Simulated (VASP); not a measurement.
KH, 2 atoms in the cell. The structure is tetragonal, space group P4/mmm (No. 123). Conventional cell: a = 3.364 Å, b = 3.364 Å, c = 3.461 Å, α = 90.00°, β = 90.00°, γ = 90.00°. Around K (site symmetry 4/mmm) lie 8 H at 2.94 Å and 4 K at 3.36 Å. Around H (site symmetry 4/mmm) lie 8 K at 2.94 Å and 4 H at 3.36 Å. The cell was built by a generator and needn't be a form met in nature. The cell isn't the ideal one: uniaxial_x strain +2.9%.

```yaml
Program: VASP 6.6.1
Task: single point
Functional: r2SCAN
Potentials_or_basis: VASP PAW PBE potentials, release 64 (K_sv, H)
Cutoff: 520 eV
k_mesh: 8 × 8 × 8
Occupations: gaussian, width 0.01 eV
Spin: no spin polarisation
Dipole_correction: no
Further_INCAR_settings: ALGO = Normal; EDIFF = 1e-06; NBANDS = 12
```

Potentials or basis: VASP PAW PBE potentials, release 64 (K_sv, H).

Launch:

```bash
$ cat potpaw_PBE.64/K_sv/POTCAR potpaw_PBE.64/H/POTCAR > POTCAR
$ cp INCAR.step1 INCAR
$ mpirun -np 1 vasp_std > vasp.out
$ cp INCAR.step2 INCAR
$ mpirun -np 1 vasp_std > vasp.out
```

Hardware: 1 thread of Intel(R) Xeon(R) Platinum 8375C CPU @ 2.90GHz (Ice Lake) (shared host).

How long does it take, and how much memory?

Wall time 2.1 min on 1 thread of Intel(R) Xeon(R) Platinum 8375C CPU @ 2.90GHz (Ice Lake) (shared host), peak memory 0.18 GiB. Counts: scf iterations 9, k points 75.
